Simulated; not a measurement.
Method: DFT PBE, scalar-relativistic, plane waves, PAW. Settings: cutoff 420 eV, Γ-centred meshes spaced at most about 0.3 Å⁻¹, and about 0.25 Å⁻¹ or finer for metals (2π included), Gaussian smearing. No spin polarisation in the final relaxations.

Temperature and zero-point effects are left out.

Two forms of Sn₂GeSe₂ were relaxed alike.

A.

Space group I4/mmm (No. 139). a = 5.698 Å, b = 5.698 Å, c = 8.599 Å, α = 90.00°, β = 90.00°, γ = 90.00°
```json
{"atom": "Sn", "site": "4e", "symmetry": "4mm", "x": "0.0000", "y": "0.0000", "z": "0.3247"}
{"atom": "Ge", "site": "2a", "symmetry": "4/mmm", "x": "0.0000", "y": "0.0000", "z": "0.0000"}
{"atom": "Se", "site": "4d", "symmetry": "-4m2", "x": "0.0000", "y": "0.5000", "z": "0.2500"}
```

B.

Space group P-6m2 (No. 187). a = 4.986 Å, b = 4.986 Å, c = 6.153 Å, α = 90.00°, β = 90.00°, γ = 120.00°
```tsv
atom	site	symmetry	x	y	z
Sn	2g	3m.	0.0000	0.0000	0.7451
Ge	1e	-6m2	0.6667	0.3333	0.0000
Se	1f	-6m2	0.6667	0.3333	0.5000
Se	1c	-6m2	0.3333	0.6667	0.0000
```

Task: Which is lower in energy, and by how much?

Result: B is lower, by 36 meV/atom. A has space group I4/mmm (No. 139), 27.9 Å³/atom and no gap on its mesh; B has space group P-6m2 (No. 187), 26.5 Å³/atom and no gap. Counting Ge or Se atoms around Sn (for each partner element, those within 1.25 times its shortest distance or 1.15 times the sum of covalent radii, where it is the nearest in units of that sum or under 1.3; the shortest distance is added where it is long for a bond), A has Sn 5 and B has Sn 9 from 3.2 Å. The denser one is the lower, and pressure would at first widen the difference. In A, Sn is surrounded by 1 Ge at 2.79 Å, 4 Se at 2.92 Å and 1 Sn at 3.02 Å; Ge has 2 Sn at 2.79 Å; Se is surrounded by 4 Sn at 2.92 Å. In B, Sn is surrounded by 2 Sn at 3.02–3.14 Å, 6 Se at 3.25–3.28 Å and 3 Ge at 3.28 Å; Ge has 3 Se at 2.88 Å, 2 Se at 3.08 Å and 6 Sn at 3.28 Å; around Se on its first site lie 2 Ge at 3.08 Å and 6 Sn at 3.25 Å; 1 more site not described. Both come from invented guesses. A third cell relaxed alike, in P-3m1, lies 154 meV/atom below the lower of the two.

Cells relaxed within their symmetry can be saddle points.

Timing: 3 of the runs behind this (PBE cell relaxation; inputs of 5 atoms) needed 45 to 65 s of wall time each, on one thread of AMD EPYC 9R45 (Zen 5). Launch command: `dft run input.yaml --threads 1 --pin off --max-ram 2560MiB --backend cpu --events-out ev --progress --plain --runs-dir out`. The hosts were shared, so the times are rough. The program was a development build.
